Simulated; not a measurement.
Input

```yaml
crystal:
  lattice:
    - [0.0, 1.8026168711, 1.8026168711]
    - [1.8026168711, 0.0, 1.8026168711]
    - [1.8026168711, 1.8026168711, 0.0]
  atoms:
    - { symbol: Mn, position: [0.0, 0.0, 0.0] }
hamiltonian:
  xc: r2scan
  pseudopotentials:
    kind: paw
    paw:
      Mn: "pseudopotentials/Mn.paw"
basis:
  ecutwfc: 500
  fft_grid_basis: typed
kpoints:
  mp_grid: { grid: [17, 17, 17], shift: [0, 0, 0] }
magnetization:
  spin_polarized: false
scf:
  occupations: { method: fermi_dirac, width: 0.1 }
  lower_state_search: "off"
output:
  stress: true
```

Terminal output

```
Engine: dft, x86_64-unknown-linux-gnu
Pseudopotentials: kind: paw
Pseudopotential: Mn, paw, valence charge 15, recommended cutoff 500 eV (meta_gga) 
Functional definition: r2SCAN
  parameter k0 = 0.174
  parameter k1 = 0.065
  parameter a1 = 4.9479
  exchange = r2scan_x(k0 = k0, k1 = k1, a1 = a1)
  correlation = r2scan_c
Crystal: 1 atoms, lattice volume = 11.715 Å³
Basis set: ecut = 500 eV, 307 PW (Γ), exchange–correlation on 80×80×80 points (64 copies of the dense FFT grid, shifted against one another)
Bands: 12, of which v1, the nominal top of the filled ones, is band 8 counted from 1 (7 counted from 0)
Symmetry: 48 space group operations
Space group: Fm-3m (ITA 225), of the structure as read, at distance tolerance 2.3e-5 Å
k-points: 165 of 4913
Non-local potential: Mn, projectors of the file, l = 0: 3, l = 1: 2, l = 2: 3, l = 3: 1
PAW form: soft (Blöchl's): semilocal exchange-correlation on the pseudo side does not see the compensation charge
PAW frozen core: Mn, regenerated for the run's functional (the file was generated under x = pbe(κ = 0.804, μ = 0.2195149727645171), c = pbe(β = 0.06672455060314922))
PAW one-centre angular grid: Mn, 590 points (default); XC on 160 Gauss nodes
Initial density: superposition of atomic densities (neutral atoms: chi_scale 0, normalization atom), corrected by the library's trained network
Initial wavefunctions: pseudopotential atomic-orbital guess
Functional: x = r2scan, c = r2scan; τ floored in thin density (d = 2e-4 eV/Å³)
SCF iter   1: F=-3903.334045 eV  HF=-3903.325427 eV  |F-HF|=8.62e-3  |Δ(HF+E_count)|=         —  Δρ=2.04e-2  dr2=2.64e-2  dr2_τ=3.19e-2  ethr=1.77e-3  ⟨swp⟩=4.5  Hψ=10146  notcnv=0
SCF iter   2: F=-3903.342183 eV  HF=-3903.360963 eV  |F-HF|=1.88e-2  |Δ(HF+E_count)|=   3.55e-2  Δρ=1.98e-2  dr2=2.53e-2  dr2_τ=2.07e-4  ethr=1.76e-4  ⟨swp⟩=2.7  Hψ=5724  notcnv=0
SCF iter   3: F=-3903.356864 eV  HF=-3903.355689 eV  |F-HF|=1.18e-3  |Δ(HF+E_count)|=   5.27e-3  Δρ=7.39e-3  dr2=1.02e-3  dr2_τ=7.19e-5  ethr=1.69e-4  ⟨swp⟩=2.5  Hψ=3918  notcnv=0
SCF iter   4: F=-3903.357176 eV  HF=-3903.357375 eV  |F-HF|=1.99e-4  |Δ(HF+E_count)|=   1.69e-3  Δρ=2.41e-3  dr2=3.13e-4  dr2_τ=2.26e-5  ethr=6.80e-6  ⟨swp⟩=2.7  Hψ=3988  notcnv=0
SCF iter   5: F=-3903.357372 eV  HF=-3903.357372 eV  |F-HF|=1.27e-7  |Δ(HF+E_count)|=   2.57e-6  Δρ=2.03e-4  dr2=1.97e-6  dr2_τ=1.03e-7  ethr=2.09e-6  ⟨swp⟩=2.7  Hψ=3592  notcnv=0
SCF iter   6: F=-3903.357377 eV  HF=-3903.357378 eV  |F-HF|=4.89e-7  |Δ(HF+E_count)|=   5.63e-6  Δρ=1.18e-4  dr2=8.59e-7  dr2_τ=1.52e-8  ethr=1.32e-8  ⟨swp⟩=2.4  Hψ=3212  notcnv=0
SCF iter   7: F=-3903.357378 eV  HF=-3903.357378 eV  |F-HF|=2.65e-8  |Δ(HF+E_count)|=   1.01e-8  Δρ=2.64e-5  dr2=4.26e-8  dr2_τ=1.66e-9  ethr=6.67e-10  ⟨swp⟩=3.6  Hψ=7354  notcnv=0
SCF 1 converged in 7 iterations: F = -3903.357378 eV  dr2 = 4.26e-8
SCF converged after 7 iterations
Free energy (F): -3903.357378 eV
Harris-Foulkes:  -3903.357378 eV  (|F-HF|=2.65e-8)
Internal energy: -3903.307970 eV  (E = F + TS)
E sigma→0 (E₀):  -3903.332674 eV
Entropy (-TS):   -0.049408 eV (-49.408 meV/atom)
Fermi energy:    18.252984 eV
--- Per-component energies (eV) ---
  E_band       = -205.342349
  E_kinetic    = 305.714689
  E_local      = -1650.270154  (includes V_loc(G=0)·N_el)
  E_nonlocal   = 237.325528
  E_hartree    = 680.724853
  E_xc         = -110.771510
  E_vxc        = -163.319737  (∫ρ·V_xc dr)
  E_paw        = -1305.606261  (= ΣΔE_a)
  E_vpaw       = -307.481433  (= ΣTr[D̂ρ^β])
  E_aug_tail   = -0.000004  (compensation charges beyond the density's cutoff)
  E_vtau       = 11.249783  (kinetic-family band-sum trace: ∫τ·v_τ [+ j·A + Jᵃ·Aᵃ] dr)
  E_ewald      = -2060.142068
  E_core_change = -0.283043  (= ΣΔE_core)
  E_smearing   = -0.049408  (= −TS)
  E_closure    = -0.000000  (closes the sum)
  Σ components = -3903.357378   (vs F -3903.357378, Δ=0.00e0)
--- Stress (GPa, compression-positive) ---
      -27.010549      -0.000000       0.000000
       -0.000000     -27.010549       0.000000
        0.000000      -0.000000     -27.010549
  P = ⅓ Tr σ = -27.0105 GPa (-270.105 kbar)
```

Command:

```sh
dft run input.yaml --threads 1 --pin off --max-ram 3584MiB --backend cpu --events-out ev --progress --plain --runs-dir out
```

On 1 thread of Intel(R) Xeon(R) Platinum 8259CL CPU @ 2.50GHz (Skylake/Cascade Lake) (shared host) this took about 6.3 s of wall time and 6.3 s of CPU time.
